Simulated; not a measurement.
Level of theory: DFT PBE, scalar-relativistic, plane waves, PAW. Cutoff 420 eV, Γ-centred meshes of about 0.25 Å⁻¹ or finer for metals and 0.3 Å⁻¹ for insulators (2π included), Gaussian smearing. No spin polarisation.

All energies are static (0 K, no zero-point motion).

Two forms of RbIn3Cl4 were relaxed alike.

A. Space group P-6m2 (No. 187), hexagonal, a = 4.477 Å, c = 15.948 Å. Rb is surrounded by 6 Cl at 3.30 Å; around In on a site of symmetry -6m2 lie 6 Cl at 3.25 Å; around In on a site of symmetry 3m lie 6 Cl at 3.25–3.26 Å; Cl on its first site has 3 In at 3.26 Å and 3 Rb at 3.30 Å; Cl on its second site is surrounded by 6 In at 3.25 Å.

B. Space group P2/m (No. 10), monoclinic, a = 7.789 Å, b = 4.507 Å, c = 7.913 Å, β = 90.2°. Rb is surrounded by 6 Cl at 3.29–3.31 Å and 2 In at 3.96 Å; In on its first site has 6 Cl at 3.25–3.27 Å; around In on its second site lie 6 Cl at 3.25–3.30 Å and 2 Rb at 3.96 Å; around In on its third site lie 6 Cl at 3.22–3.25 Å; around Cl on its first site lie 4 In at 3.22–3.27 Å and 2 Rb at 3.31 Å; 1 more site not described.

Task: Which form is favoured at zero pressure, and by what margin per atom?

Result: B is lower, by 6 meV/atom. A has space group P-6m2 (No. 187), 34.6 Å³/atom and a gap of 2.14 eV on its mesh; B has space group P2/m (No. 10), 34.7 Å³/atom and a gap of 1.97 eV. Counting Cl atoms around In and Rb (those within 1.25 times the shortest such distance or 1.15 times the sum of covalent radii; the shortest distance is added where it is long for a bond; a slash parts the counts of unlike sites), A has Rb 6, In 6 from 3.2 Å and B has Rb 6, In 6 from 3.2 Å/6 from 3.3 Å. Both come from trial cells of a structure search, whose lowest cell (I4/mmm, 34.6 Å³/atom) lies 22 meV/atom below the lower of the two.

Kohn–Sham gaps at this level usually fall short of measured ones. With atoms moved at random, B went lower on a coarse mesh, which no converged run confirmed. Other cells relaxed within their symmetry can be saddle points. Some structure types and database cells were kept out of the candidates from the start, so a known form may be missing.

Time and hardware: 3 of the runs behind this (PBE cell relaxation; inputs of 8 atoms) took 71 s to 2.7 min of wall time each, on one thread of Arm Neoverse V1. Launch command: `dft run input.yaml --threads 1 --pin off --max-ram 2560MiB --backend cpu --events-out ev --progress --plain --runs-dir out`. The hosts were shared, and the program was a development build.
